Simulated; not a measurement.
A 3-atom cell of HfO2 built on the cubic fluorite structure (relaxed group Fm-3m), relaxed with r2SCAN in a PAW code: the symmetry is Fm-3m (No. 225, cubic); a = 5.058 Å in the conventional setting, 10.79 Å³ an atom. Around Hf lie 8 O at 2.19 Å; around O lie 4 Hf at 2.19 Å. The primitive cell holds 3 atoms in 32.36 Å³. These are computed values for a spin-unpolarised cell that may be hypothetical; none is a measurement.

Computed values: HSE06 (6×6×6) gives a least gap of 5.41 eV, direct. r2SCAN's ε∞ is 4.91. PBEsol's static dielectric constant, on its own cell and averaged over directions, is 36.8.

(1) At what wavelength does absorption set in by HSE06, excitons left aside?

(2) What refractive index and reflectivity at normal incidence follow, below the gap and above the phonons?

(3) As a gate dielectric 4 nm thick, what equivalent oxide thickness and capacitance would it have, with 3.9 for amorphous SiO₂?

## Answers

(1) λ = 1239.84 eV nm/E: 229 nm for the least gap. That lies in the ultraviolet, so by this gap the crystal is transparent to visible light.

(2) n = √4.91 = 2.216; R = ((n − 1)/(n + 1))² = (1.216/3.216)² = 14.3 % a face.

(3) EOT = t × 3.9/κ = 4 × 3.9/36.8 = 0.42 nm; C/A = ε₀κ/t = 8.854 × 36.8/4 = 81.5 fF/µm². This takes the ideal crystal's mean κ, without interface layers.

No spin-orbit coupling is included; it can move band edges with weight on the heavy atoms by tenths of an eV.

The meshes of the hybrids are coarse, so their gaps aren't converged to the digits shown.

Run times: 7 timed runs behind this needed 1.3 s to 1.7 min of wall time each (median 6.7 s), on 2 threads of AMD EPYC 7R13 (Zen 3), plus one NVIDIA H100 GPU for one of the runs. Among them: PBE band structure, 1.3 s on 2 threads; PBEsol relaxation, 4.2 s on 2 threads; r2SCAN relaxation, 6.7 s on 2 threads; HSE06 single point, 1.7 min on one NVIDIA H100 GPU, with 2 threads. This isn't a like-for-like benchmark. The hosts were shared, and the program was a development build.
